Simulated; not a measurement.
## Relaxing an invented SiMo5 structure

Computed with an electronic-structure code, DFT PBE, scalar-relativistic, plane waves, PAW. Cutoff 420 eV, Gaussian smearing, Γ-centred meshes. Cell and atoms relax first on a coarse mesh, the cell is then made exact in the group found at 0.06 to 0.08 Å, and last on a converged mesh; the steps can't lower the symmetry of their start. No spin polarisation.

The guess for SiMo5 was proposed by analogy with related compounds (Cmmm, No. 65). Its size is a guess.

```xyz
6
Lattice="1.6100 -2.2750 0.0000 1.6100 2.2750 0.0000 0.0000 0.0000 13.6600" Properties=species:S:1:pos:R:3 pbc="T T T"
Si    0.0000    0.0000    0.0000
Mo    0.0000    0.0000    9.1067
Mo    1.6100    0.0000   11.3833
Mo    1.6100    0.0000    6.8300
Mo    1.6100    0.0000    2.2767
Mo    0.0000    0.0000    4.5533
```

Formation energies are uncorrected and refer to the elements' standard structures at the same level.

Task: Which structure results?

Result: The symmetry stays Cmmm (No. 65). The volume per atom shrinks by 8.0 %, from 16.7 to 15.3 Å³. The shortest distance goes from 2.79 Å (Si–Mo, Mo–Mo and Si–Si) to 2.56 Å (Si–Mo). Conventional cell: a = 3.195 Å, b = 4.475 Å, c = 12.875 Å. Around Si lie 4 Mo at 2.56 Å, 4 Si at 2.75 Å, 4 Mo at 3.00 Å and 2 Si at 3.20 Å; Mo on a site of symmetry mm2 is surrounded by 8 Mo at 2.73–2.75 Å and 6 Mo at 3.15–3.20 Å; around Mo on a second site of symmetry mm2 lie 2 Si at 2.56 Å, 6 Mo at 2.74–2.75 Å, 2 Si at 3.00 Å and 4 Mo at 3.15–3.20 Å; around Mo on a site of symmetry mmm lie 8 Mo at 2.73–2.75 Å and 6 Mo at 3.15–3.20 Å.

```
Si Mo
1.0
     1.59760   -2.23760    0.00000
     1.59760    2.23760    0.00000
     0.00000    0.00000   12.87517
Si Mo
1 5
Direct
  0.00000 0.00000 0.00000
  0.00000 0.00000 0.67237
  0.50000 0.50000 0.84500
  0.50000 0.50000 0.50000
  0.50000 0.50000 0.15500
  0.00000 0.00000 0.32763
```

Task: Give its energy and gap.

Result: The formation energy is −0.01 eV/atom and the gap on the 12×12×4 mesh of the 6-atom cell is 0 eV (a metal).

The formation energy is too near zero to say whether this cell lies below the elements.

The last run used Gaussian smearing of 0.10 eV. For metals, differences of a few meV/atom aren't resolved. Symmetry constrained the relaxation, so the result can be a saddle point. Another cell of the same search, in P-3m1, lies 67 meV/atom lower, so this cell isn't the stable form at this level.

Wall time of the runs with 6 atoms in the input, where recorded: PBE single point, 25 s; PBE cell relaxation (3 runs), 34 s to 2.5 min each. They ran on one thread of Intel Xeon at 2.7 GHz. Launch command: `dft run input.yaml --threads 1 --pin off --max-ram 2560MiB --backend cpu --events-out ev --progress --plain --runs-dir out`. Each time covers all that its run computed. The hosts were shared, and the program was a development build.
